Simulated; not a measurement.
ZrSc3: from a trial structure to a relaxed crystal

Level of theory: DFT PBE, scalar-relativistic, plane waves, PAW. Cutoff 420 eV, Γ-centred k mesh, Gaussian smearing, no spin polarisation in the final step.

The start puts ZrSc3 on the Cu3Au (L1_2) structure type (Pm-3m, No. 221), with Zr in place of Au, Sc in place of Cu, at a guessed volume.

```
CELL_PARAMETERS angstrom
4.16954 0.00000 0.00000
0.00000 4.16954 0.00000
0.00000 0.00000 4.16954
ATOMIC_POSITIONS crystal
Zr 0.00000 0.00000 0.00000
Sc 0.00000 0.50000 0.50000
Sc 0.50000 0.00000 0.50000
Sc 0.50000 0.50000 0.00000
```

Steps on the 4×4×4 mesh (4 atoms). 5 of 5 steps are shown, and the free energy counts from the last. Trial steps that were taken back and renewals of the plane-wave basis can be among the rows.

| step | ΔF (meV/atom) | V (Å³/atom) | P (GPa) |
| --- | --- | --- | --- |
| 1 | 385.3 | 18.12 | 26.14 |
| 2 | 83.7 | 20.90 | 10.04 |
| 3 | 5.0 | 23.11 | 1.98 |
| 4 | 0.9 | 23.72 | 0.24 |
| 5 | 0.0 | 23.72 | 0.28 |

A final relaxation ran on a 10×10×10 mesh. The relaxed crystal, Pm-3m (No. 221):

```
Zr Sc
1.0
     4.57092    0.00000    0.00000
     0.00000    4.57092    0.00000
     0.00000    0.00000    4.57092
Zr Sc
1 3
Direct
  0.00000 0.00000 0.00000
  0.00000 0.50000 0.50000
  0.50000 0.00000 0.50000
  0.50000 0.50000 0.00000
```

* Volume per atom: 23.88 Å³
* Density: 3.93 g/cm³
* Energy over the elements: 0.04 eV/atom
* Gap on the 10×10×10 mesh: 0 eV (a metal)

The zero of energy is the elements' standard structures at the same level; no fitted shifts are applied.

The final run used a 10×10×10 mesh on its 4-atom cell and 0.10 eV smearing. The k mesh leaves about 4 meV/atom of noise in metals.

A later test with randomly moved atoms came back to it.

Cost: 5 runs of about 7.7 core-minutes in all, on Arm Neoverse V1 (shared hosts).